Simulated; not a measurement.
Method: DFT PBE, scalar-relativistic, plane waves, PAW. The screen uses 420 eV, coarse Γ-centred meshes (up to 0.6 Å⁻¹ on the start cell), Gaussian smearing of 0.2 eV, tolerances of 0.08 eV/Å and 0.8 GPa and 16 steps at most, with the symmetry of each start kept. No spin polarisation. Energies are free energies per atom, good to about 0.1 eV/atom between metallic cells, end volumes are rough, and groups of ends are read at 0.1 Å.

Two trial cells of NaHf3NbBi3, not yet relaxed:

A.

```
Na Hf Nb Bi
1.0
     3.14246    1.81430    6.53047
    -3.14246    1.81430    6.53047
     0.00000   -3.62860    6.53047
Na Hf Nb Bi
1 3 1 3
Cartesian
  0.0000 0.0000 9.7957
  0.0000 1.8143 6.5305
  -1.5712 -0.9071 6.5305
  1.5712 -0.9071 6.5305
  0.0000 0.0000 0.0000
  0.0000 -1.8143 3.2652
  1.5712 0.9071 3.2652
  -1.5712 0.9071 3.2652
```

B.

```
Na Hf Nb Bi
1.0
     3.78556    2.18560    3.82273
    -3.78556    2.18560    3.82273
     0.00000   -4.37119    3.82273
Na Hf Nb Bi
1 3 1 3
Direct
  0.50000 0.50000 0.50000
  0.00000 0.00000 0.50000
  0.50000 0.00000 0.00000
  0.00000 0.50000 0.00000
  0.00000 0.00000 0.00000
  0.50000 0.50000 0.00000
  0.00000 0.50000 0.50000
  0.50000 0.00000 0.50000
```

Task: Which is lower as given, and which after relaxing?

Result: As given, B is lower by 0.17 eV/atom. Relaxed, B is lower by 0.19 eV/atom, so the order holds. A goes from R-3m at 27.9 Å³/atom to R-3m at 24.1 Å³/atom and gains 0.20 eV/atom. B goes from R-3m at 23.7 Å³/atom to R-3m at 24.0 Å³/atom and gains 0.23 eV/atom. The closest pair in A goes from Hf–Nb, Na–Bi and Bi–Bi at 3.14 Å to Hf–Bi, Na–Hf and Nb–Bi at 3.20 Å. The closest pair in B goes from Hf–Bi, Hf–Nb and Na–Bi at 2.90 Å to Hf–Bi, Hf–Nb and Na–Bi at 3.08 Å. At the end: counting all near atoms (those within 1.25 times the shortest distance at each site; a plus sign parts nearer from farther groups), A has Na 12, Hf 12, Nb 12, Bi 12 and B has Na 6+6, Hf 6+6, Nb 6+6, Bi 6+6.

Spin–orbit coupling, which can matter for Bi and Hf, is left out.

Cost: of two of the runs behind this (PBE cell relaxation; inputs of 8 atoms), the shorter took 80 s of wall time and the longer 89 s, on one thread of Arm Neoverse V1. Launch command: `dft run input.yaml --threads 1 --pin off --max-ram 2560MiB --backend cpu --events-out ev --progress --plain --runs-dir out`. The hosts were shared, and the program was a development build.
